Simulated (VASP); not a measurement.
# Adsorption of TaF5 on the (1 0 0) face of ZnSe, part 2 of 11

Does TaF5 stick to the (1 0 0) face of ZnSe, and does it stay whole? The molecule starts over a bridge site, flat. The start is a cell from a database of measured crystal structures.

VASP 6.6.1, plane waves and PAW; the level of theory is named at each step.

So far. Step 2 (Relaxing the slab): The run ended after 33 ionic steps, 1.065 eV below its first step, once the forces on the free atoms met EDIFFG = -0.03.

**3. Potential and states of the slab**

Level of this step: PBE with D3(BJ); plane waves and PAW (Zn, Se) (VASP).

A static run writes the electrostatic potential without exchange and correlation (LVHAR), which is flat in the vacuum and gives the level to count from. The dipole correction cancels the field that unlike faces would set up across the vacuum.

File INCAR:

```
SYSTEM = ZnSe
PREC = Normal
ENCUT = 400
EDIFF = 1E-06
NELM = 120
ISMEAR = 0
SIGMA = 0.05
LREAL = Auto
ALGO = Fast
GGA = PE
IVDW = 12
NBANDS = 109
LORBIT = 11
LWAVE = .FALSE.
LCHARG = .TRUE.
IDIPOL = 3
LDIPOL = .TRUE.
DIPOL = 0.5 0.5 0.403
LVHAR = .TRUE.
LVACPOTAV = .TRUE.
LELF = .TRUE.
NEDOS = 1500
```

File POSCAR:

```
ZnSe
1.0
    7.9599990412      0.0000000000      0.0000000000
    0.0000000000      6.5300000000      0.0000000000
    0.0000000000      0.0000000000     25.8172075894
Zn Se
8 8
Direct
    0.5000000000      0.0000000000      0.3145189100
    0.0000000000      0.0000000000      0.3145189100
    0.7500000000      0.5000000000      0.3590212800
    0.2500000000      0.5000000000      0.3590212800
    0.7500000000      0.9921683060      0.4524952067
    0.2500000000      0.9921683060      0.4524952067
    0.0000000000      0.4285890844      0.4738916433
    0.5000000000      0.4285890844      0.4738916433
    0.5000000000      0.6150000000      0.3145189100
    0.0000000000      0.6150000000      0.3145189100
    0.7500000000      0.1150000000      0.3590212800
    0.2500000000      0.1150000000      0.3590212800
    0.7500000000      0.6115043900      0.4515663493
    0.2500000000      0.6115043900      0.4515663493
    0.0000000000      0.0869756529      0.5012040014
    0.5000000000      0.0869756529      0.5012040014
```

File KPOINTS:

```
Automatic mesh
0
Gamma
2 3 1
0 0 0
```

The projector-augmented-wave data sets are Zn and Se (PBE family, release 64).

Command:

```sh
$ mpirun -np 4 vasp_std
```

What it wrote:

```text
[banner, memory and clock lines left out]
running    4 mpi-ranks, on    1 nodes
 distrk:  each k-point on    4 cores,    1 groups
 distr:  one band on    1 cores,    4 groups

 POSCAR found type information on POSCAR ZnSe
 POSCAR found :  2 types and      16 ions
 LDA part: xc-table for (Slater+PW92), standard interpolation
|                                                                             |
|           W    W    AA    RRRRR   N    N  II  N    N   GGGG   !!!           |
|           W    W   A  A   R    R  NN   N  II  NN   N  G    G  !!!           |
|           W    W  A    A  R    R  N N  N  II  N N  N  G       !!!           |
|           W WW W  AAAAAA  RRRRR   N  N N  II  N  N N  G  GGG   !            |
|           WW  WW  A    A  R   R   N   NN  II  N   NN  G    G                |
|           W    W  A    A  R    R  N    N  II  N    N   GGGG   !!!           |
|                                                                             |
|     The number of bands has been changed from the values supplied in        |
|     The orbitals not found in the WAVECAR file will be initialized with     |
|     random numbers, which is usually adequate. For correlated               |
|     calculations, however, you should redo the groundstate calculation.     |
|     I found NBANDS = 109. Now, NBANDS = 112.                                |
|                                                                             |

 POSCAR, INCAR and KPOINTS ok, starting setup
 FFT: planning ... GRIDC
 FFT: planning ... GRID_SOFT
 FFT: planning ... GRID
 WAVECAR not read
 entering main loop
       N       E                     dE             d eps       ncg     rms          rms(c)
DAV:   1     0.821236183949E+03    0.82124E+03   -0.48245E+04   968   0.853E+02
DAV:   2     0.580224428309E+02   -0.76321E+03   -0.73025E+03  1072   0.223E+02
DAV:   3    -0.445143855804E+02   -0.10254E+03   -0.10131E+03  1104   0.847E+01
DAV:   4    -0.485231817096E+02   -0.40088E+01   -0.39987E+01  1032   0.154E+01
DAV:   5    -0.485962643180E+02   -0.73083E-01   -0.73049E-01  1112   0.204E+00    0.135E+01
RMM:   6    -0.454313612857E+02    0.31649E+01   -0.67400E+00  1070   0.881E+00    0.105E+01
RMM:   7    -0.450786637622E+02    0.35270E+00   -0.20089E+00  1114   0.457E+00    0.325E+00
RMM:   8    -0.450816888567E+02   -0.30251E-02   -0.32168E-01  1194   0.162E+00    0.134E+00
RMM:   9    -0.450690050292E+02    0.12684E-01   -0.67868E-02  1111   0.976E-01    0.538E-01
RMM:  10    -0.450695840611E+02   -0.57903E-03   -0.14080E-02  1159   0.473E-01    0.187E-01
RMM:  11    -0.450714462460E+02   -0.18622E-02   -0.29309E-03  1146   0.153E-01    0.952E-02
RMM:  12    -0.450719457678E+02   -0.49952E-03   -0.71748E-04  1150   0.843E-02    0.407E-02
RMM:  13    -0.450725053588E+02   -0.55959E-03   -0.33620E-04  1152   0.433E-02    0.245E-02
RMM:  14    -0.450727773951E+02   -0.27204E-03   -0.83169E-05  1148   0.264E-02    0.156E-02
RMM:  15    -0.450729557041E+02   -0.17831E-03   -0.24259E-05  1167   0.127E-02    0.803E-03
RMM:  16    -0.450732077153E+02   -0.25201E-03   -0.35380E-05  1139   0.895E-03    0.637E-03
RMM:  17    -0.450732876964E+02   -0.79981E-04   -0.60291E-06   974   0.502E-03    0.352E-03
RMM:  18    -0.450733759009E+02   -0.88204E-04   -0.56232E-06  1022   0.465E-03    0.286E-03
RMM:  19    -0.450734039177E+02   -0.28017E-04   -0.13001E-06   941   0.266E-03    0.182E-03
RMM:  20    -0.450734231288E+02   -0.19211E-04   -0.67386E-07   938   0.164E-03    0.131E-03
RMM:  21    -0.450734364778E+02   -0.13349E-04   -0.56135E-07   926   0.154E-03    0.692E-04
RMM:  22    -0.450734393172E+02   -0.28394E-05   -0.10422E-07   818   0.788E-04    0.334E-04
RMM:  23    -0.450734411838E+02   -0.18666E-05   -0.51209E-08   656   0.523E-04    0.104E-04
RMM:  24    -0.450734415781E+02   -0.39436E-06   -0.11586E-08   595   0.489E-04
|                                                                             |
|           W    W    AA    RRRRR   N    N  II  N    N   GGGG   !!!           |
|           W    W   A  A   R    R  NN   N  II  NN   N  G    G  !!!           |
|           W    W  A    A  R    R  N N  N  II  N N  N  G       !!!           |
|           W WW W  AAAAAA  RRRRR   N  N N  II  N  N N  G  GGG   !            |
|           WW  WW  A    A  R   R   N   NN  II  N   NN  G    G                |
|           W    W  A    A  R    R  N    N  II  N    N   GGGG   !!!           |
|                                                                             |
|     Did not find any points to average over, which means that no vacuum     |
|     field-free region was found. Please increase the size of  your cell     |
|     in the dimension of the dipole correction to obtain accurate            |
|     workfunction values.                                                    |
|                                                                             |

   1 F= -.48710908E+02 E0= -.48710908E+02  d E =-.263670E-11
```

Elapsed: 56 s, on 4 MPI ranks of Intel Xeon 6975P-C (Granite Rapids), shared host; peak memory 1.1 GiB.

OUTCAR, selected parts (step 3):

```text
 Subroutine GETGRP returns: Found  2 space group operations
 (whereof  2 operations were pure point group operations)

The static configuration has the point symmetry C_1h.

 Found      4 irreducible k-points:

   k-points           NKPTS =      4   k-points in BZ     NKDIM =      4   number of bands    NBANDS=    112

   NELECT =     144.0000    total number of electrons

 dipolmoment           0.000000      0.000000      0.107200 electrons x Angstroem

 E-fermi :  -3.1404

 k-point     1 :       0.0000    0.0000    0.0000
  band No.  band energies     occupation
    ...
     68      -4.0966      2.00000
     69      -4.0184      2.00000
     70      -3.8246      2.00000
     71      -3.6258      2.00000
     72      -3.3712      2.00000
     73      -2.1140      0.00000
     74      -1.4044      0.00000
     75      -0.9137      0.00000
     76      -0.2178      0.00000
     77      -0.0195      0.00000
    ...

 k-point     2 :       0.5000    0.0000    0.0000
  band No.  band energies     occupation
    ...
     68      -4.4390      2.00000
     69      -4.2829      2.00000
     70      -4.2829      2.00000
     71      -3.7543      2.00000
     72      -3.7543      2.00000
     73      -1.5015      0.00000
     74      -1.5015      0.00000
     75       0.0323      0.00000
     76       0.0323      0.00000
     77       0.4943      0.00000
    ...

 Edisp (eV)   -3.63747

  Total       1.98460    -3.06070    -1.41705     0.00000     1.46884     0.00000
  in kB       2.36945    -3.65424    -1.69184     0.00000     1.75367     0.00000
  external pressure =       -0.99 kB  Pullay stress =        0.00 kB

 POSITION                                       TOTAL-FORCE (eV/Angst)
 -----------------------------------------------------------------------------------
      3.98000      0.00000      8.12000        -0.000000     -1.149594      0.908890
      0.00000      0.00000      8.12000        -0.000000     -1.149594      0.908890
      5.97000      3.26500      9.26893         0.000000      0.234645     -0.043907
      1.99000      3.26500      9.26893         0.000000      0.234645     -0.043907
      5.97000      6.47886     11.68216        -0.000000     -0.026074      0.001168
      1.99000      6.47886     11.68216        -0.000000     -0.026074      0.001168
      0.00000      2.79869     12.23456        -0.000000     -0.004545      0.010835
      3.98000      2.79869     12.23456        -0.000000     -0.004545      0.010835
      3.98000      4.01595      8.12000        -0.000000      0.429345     -0.586050
      0.00000      4.01595      8.12000        -0.000000      0.429345     -0.586050
      5.97000      0.75095      9.26893        -0.000000      0.525731     -0.278566
      1.99000      0.75095      9.26893        -0.000000      0.525731     -0.278566
      5.97000      3.99312     11.65818        -0.000000     -0.006611      0.007065
      1.99000      3.99312     11.65818        -0.000000     -0.006611      0.007065
      0.00000      0.56795     12.93969        -0.000000     -0.002899     -0.019434
      3.98000      0.56795     12.93969        -0.000000     -0.002899     -0.019434
 -----------------------------------------------------------------------------------
    total drift:                               -0.000000     -0.010989     -0.105825

  FREE ENERGIE OF THE ION-ELECTRON SYSTEM (eV)
  ---------------------------------------------------
  free  energy   TOTEN  =       -48.7109079966 eV

  energy  without entropy=      -48.7109079966  energy(sigma->0) =      -48.71090800

 vacuum level on the upper side and lower side of the slab         2.071         1.698

[... 6 parts as in an earlier step ...]

[... 4 further parts left out ...]
```

This step gave:

- electronic cycles: 24
- Fermi energy: -3.140 eV
- dipole moment: 0, 0, 0.1072 e·Å
- vacuum levels: 2.071, 1.698 eV
- ionisation potentials of the upper and lower face: 5.442, 5.069 eV
- electron affinities of the upper and lower face: 4.185, 3.812 eV

The density of states has structure finer than the step of the table below, so its rows give means over 1 eV, whole bins alone (the curve runs from -12.0 to 9.23 eV). Peaks (eV: height): total -6.6: 168, -6.3: 103, -6.0: 92.4, 7.4: 40.8; Zn s -4.6: 3.30, -4.5: 5.18, -3.8: 3.75, 4.0: 3.31; Zn p 6.6: 3.95, 7.0: 2.83, 7.4: 3.03, 7.8: 3.14; Zn d -6.6: 158, -6.3: 97.0, -6.0: 87.4; Se s -11.7: 14.2, -11.5: 7.20.

Density of states against energy, zero at the valence-band top; means over each step; values in states/eV/cell:

| energy (eV) | total | Zn s | Zn p | Zn d | Se s | Se p |
| --- | --- | --- | --- | --- | --- | --- |
| -11 | 0.262 | 0.00184 | 0.00574 | 0.00876 | 0.181 | 5.0e-4 |
| -10 | 0 | 0 | 0 | 0 | 0 | 0 |
| -9 | 0 | 0 | 0 | 0 | 0 | 0 |
| -8 | 0 | 0 | 0 | 0 | 0 | 0 |
| -7 | 37.5 | 0.147 | 0.0458 | 34.5 | 0.0492 | 0.840 |
| -6 | 42.7 | 0.145 | 0.0467 | 40.0 | 0.161 | 0.538 |
| -5 | 4.25 | 0.958 | 0.0862 | 0.445 | 0.0412 | 1.04 |
| -4 | 8.64 | 1.85 | 0.172 | 0.836 | 0.226 | 2.17 |
| -3 | 6.17 | 0.437 | 0.452 | 0.444 | 0.150 | 2.01 |
| -2 | 11.5 | 0.344 | 1.02 | 0.671 | 0.0938 | 4.50 |
| -1 | 13.4 | 0.109 | 0.971 | 0.828 | 0.0471 | 6.06 |
| 0 | 4.26 | 0.0141 | 0.197 | 0.274 | 0.00868 | 2.09 |
| 1 | 0.339 | 0.0608 | 0.0116 | 0.00747 | 0.0345 | 0.0540 |
| 2 | 3.97 | 0.657 | 0.380 | 0.0585 | 0.114 | 0.610 |
| 3 | 5.84 | 0.972 | 0.480 | 0.128 | 0.330 | 0.568 |
| 4 | 8.96 | 1.13 | 0.820 | 0.188 | 0.287 | 1.13 |
| 5 | 10.9 | 0.778 | 0.915 | 0.228 | 0.199 | 1.04 |
| 6 | 16.8 | 0.524 | 1.33 | 0.304 | 0.142 | 1.10 |
| 7 | 21.2 | 0.279 | 1.94 | 0.392 | 0.188 | 1.20 |
| 8 | 11.9 | 0.108 | 0.942 | 0.267 | 0.0738 | 0.767 |

Zero at the Fermi level. Planar average of the electrostatic potential against height:

| height (Å) | planar average of the electrostatic potential (eV) |
| --- | --- |
| 0.0 | 4.84 |
| 0.5 | 4.84 |
| 1.0 | 4.84 |
| 1.5 | 4.84 |
| 2.0 | 4.84 |
| 2.5 | 4.84 |
| 3.0 | 4.84 |
| 3.5 | 4.84 |
| 4.0 | 4.84 |
| 4.5 | 4.84 |
| 5.0 | 4.83 |
| 5.5 | 4.81 |
| 6.0 | 4.75 |
| 6.5 | 4.50 |
| 7.0 | 3.51 |
| 7.5 | -0.230 |
| 8.0 | -3.32 |
| 8.5 | -5.05 |
| 9.0 | -4.52 |
| 9.5 | -2.99 |
| 10.0 | 0.693 |
| 10.5 | 2.71 |
| 11.0 | -0.468 |
| 11.5 | -4.51 |
| 12.0 | -5.37 |
| 12.5 | -4.36 |
| 13.0 | -2.35 |
| 13.5 | 0.894 |
| 14.0 | 4.20 |
| 14.5 | 4.97 |
| 15.0 | 5.16 |
| 15.5 | 5.20 |
| 16.0 | 5.21 |
| 16.5 | 5.21 |
| 17.0 | 5.21 |
| 17.5 | 5.21 |
| 18.0 | 5.21 |
| 18.5 | 5.21 |
| 19.0 | 5.21 |
| 19.5 | 5.21 |
| 20.0 | 5.21 |
| 20.5 | 5.21 |
| 21.0 | 5.21 |
| 21.5 | 5.21 |
| 22.0 | 5.21 |
| 22.5 | 5.21 |
| 23.0 | 5.18 |
| 23.5 | 4.88 |
| 24.0 | 4.84 |
| 24.5 | 4.84 |
| 25.0 | 4.84 |
| 25.5 | 4.84 |

Density of states in the PAW spheres, an atom over height of the layer and energy from the Fermi level.

Ten even steps from '0' (0.00 states/eV) to '9' (1.63 states/eV), each cell a mean:
```
00000
00000
00000
00000
41101
51103
21103
34429
23327
22215
23213
11213
13324
12212
01100
00000
12111
01111
11121
12100
23321
12341
```
Columns: height of the layer (Å) from 8.1 to 12.9 (not evenly spaced); rows upwards: energy from the Fermi level (eV) from -4.9 to 0.5.

Force by atom:

| atom | x (eV/Å) | y (eV/Å) | z (eV/Å) | size |
| --- | --- | --- | --- | --- |
| Zn1 | 0.00 | -1.15 | 0.91 | 1.47 |
| Zn2 | 0.00 | -1.15 | 0.91 | 1.47 |
| Zn3 | 0.00 | 0.23 | -0.04 | 0.24 |
| Zn4 | 0.00 | 0.23 | -0.04 | 0.24 |
| Zn5 | 0.00 | -0.03 | 0.00 | 0.03 |
| Zn6 | 0.00 | -0.03 | 0.00 | 0.03 |
| Zn7 | 0.00 | 0.00 | 0.01 | 0.01 |
| Zn8 | 0.00 | 0.00 | 0.01 | 0.01 |
| Se9 | 0.00 | 0.43 | -0.59 | 0.73 |
| Se10 | 0.00 | 0.43 | -0.59 | 0.73 |
| Se11 | 0.00 | 0.53 | -0.28 | 0.59 |
| Se12 | 0.00 | 0.53 | -0.28 | 0.59 |
| Se13 | 0.00 | -0.01 | 0.01 | 0.01 |
| Se14 | 0.00 | -0.01 | 0.01 | 0.01 |
| Se15 | 0.00 | 0.00 | -0.02 | 0.02 |
| Se16 | 0.00 | 0.00 | -0.02 | 0.02 |

ELF in the cb plane at fractional x = 0.000, with atoms of Zn and Se within 0.2 Å of it. It is the smooth field of the valence electrons, not physical close to the nuclei.

Ten even steps from '0' (0.00) to '9' (0.92), each cell a mean:
```
00000000000000000111100011100002578899986420
00000000000000000112221121000001246777764210
00000000000000000134444332100000011233321000
00000000000100001246788875310000000000000000
00000000000100012468998888520000000000000000
00000000000000013589986788620000111000000000
00000000000000124689985688620001121110000000
00000000000020124789998787510011211211000000
00000000000020124689998876310012100111100000
00000000000000223467887642100012000021100110
00000000000010001123332210000011100122211001
00000000000000000000000000000011222345532100
00000000000000000000000000000002356788764210
00000000000000000000111111000013578899986420
00000000000000000001112221000014687679997521
00000000000000000011110121100014787579997531
00000000000000220011100011100014688889997521
```
Columns run along c (16.0 Å, from fractional 0.00 to 0.62 of the cell), rows up along b (6.5 Å). Atoms in or near the plane, at fractional coordinates: Zn at (0.31, 0.00), Zn at (0.47, 0.43), Se at (0.31, 0.62), Se at (0.50, 0.09).

Electrostatic potential energy in the cb plane at fractional x = 0.000, with atoms of Zn and Se within 0.2 Å of it. With pseudopotentials it is smooth inside the atoms' cores, unlike the true potential.

Ten even steps from '0' (-35 eV) to '9' (2 eV), each cell a mean:
```
99999986566668999999974358999999999999999999
99999998655679999999998889999999999999999999
99999999877899999999999999999999999999999999
99999999877899999999999999999999999999999999
99999998410379999999999999999999999999999999
99999996000058999999999999999999999999999999
99999995012038999998888899999999999999999999
99999997100068999987656789999999999999999999
99999999743589999986666579999999999999999999
99999999988899999875666579999999999999999999
99999999999999999986666689999999999999999999
99999999999999999987656789999999999999999999
99999999999999999998876678999999999999999999
99999999888899999999851026999999999999999999
99999988766789999999710002899999999999999999
99999987556578999999710301799999999999999999
99999986566668999999830004899999999999999999
```
Columns run along c (16.0 Å, from fractional 0.18 to 0.80 of the cell; values clipped at the 3rd and 97th percentile), rows up along b (6.5 Å). Atoms in or near the plane, at fractional coordinates: Zn at (0.31, 0.00), Zn at (0.47, 0.43), Se at (0.31, 0.62), Se at (0.50, 0.09).

Valence density in the cb plane at fractional x = 0.000, with atoms of Zn and Se within 0.2 Å of it. It is the smooth field of the valence electrons, not physical close to the nuclei.

Values in units of 1e0 e/Å³, 9 rows by 16 columns, each cell a mean:
```
0.0 0.0 0.0 0.0 0.0 0.0 0.0 1.9 4.5 0.1 0.0 0.1 0.3 0.3 0.0 0.0
0.0 0.0 0.0 0.0 0.0 0.0 0.0 0.3 0.4 0.1 0.0 0.0 0.0 0.0 0.0 0.0
0.0 0.0 0.0 0.0 0.0 0.0 0.1 0.5 0.7 0.2 0.0 0.0 0.0 0.0 0.0 0.0
0.0 0.0 0.0 0.0 0.0 0.0 0.1 0.6 0.4 0.3 0.0 0.1 0.2 0.0 0.0 0.0
0.0 0.0 0.0 0.0 0.0 0.0 0.0 0.4 0.5 0.1 0.0 1.7 6.6 0.1 0.0 0.0
0.0 0.0 0.0 0.0 0.0 0.0 0.0 0.1 0.1 0.0 0.0 1.8 6.8 0.2 0.0 0.0
0.0 0.0 0.0 0.0 0.0 0.0 0.0 0.0 0.0 0.0 0.0 0.2 0.6 0.3 0.0 0.0
0.0 0.0 0.0 0.0 0.0 0.0 0.0 0.2 0.4 0.1 0.0 0.2 0.6 0.6 0.1 0.0
0.0 0.0 0.0 0.0 0.0 0.0 0.0 3.1 7.3 0.1 0.0 0.2 0.6 0.6 0.1 0.0
```
Columns run along c (16.0 Å, from fractional 0.00 to 0.62 of the cell), rows up along b (6.5 Å). Atoms in or near the plane, at fractional coordinates: Zn at (0.31, 0.00), Zn at (0.47, 0.43), Se at (0.31, 0.62), Se at (0.50, 0.09).

The map of layer states is cut here 0.5 eV above the Fermi level, so it leaves out the states above that, and it starts at -5 eV, leaving out a taller peak below that would set the scale.

The vacuum level lies 5.44 eV above the highest filled level at the upper face; the two faces differ by 0.37 eV, the step that the slab's dipole of 0.107 e·Å makes.

VASP counts the dipole in electrons times Å, so a positive number points the physical dipole along −c.

The program found no field-free point at its default tolerance, but its printed level agrees with the flat part of the planar average.

[end of part 2 of 11]

[Lines on the potential files, build, host, timing and source positions are cut from VASP's logs without a mark.]

[Logs are printed without paths, hosts, clocks, repeated set-up lines and the standing remarks that a program may print on its own settings, such as how far it seeks lower states.]

[Hosts, paths, dates, database ids (printed as entryN), source tags and the programs' standing remarks are cut or masked in the printed files.]

[Runs that stopped without an error message from VASP are left out.]

[In band tables of VASP the shares of atoms and orbitals are scaled to a sum of 1 inside the atoms' spheres.]
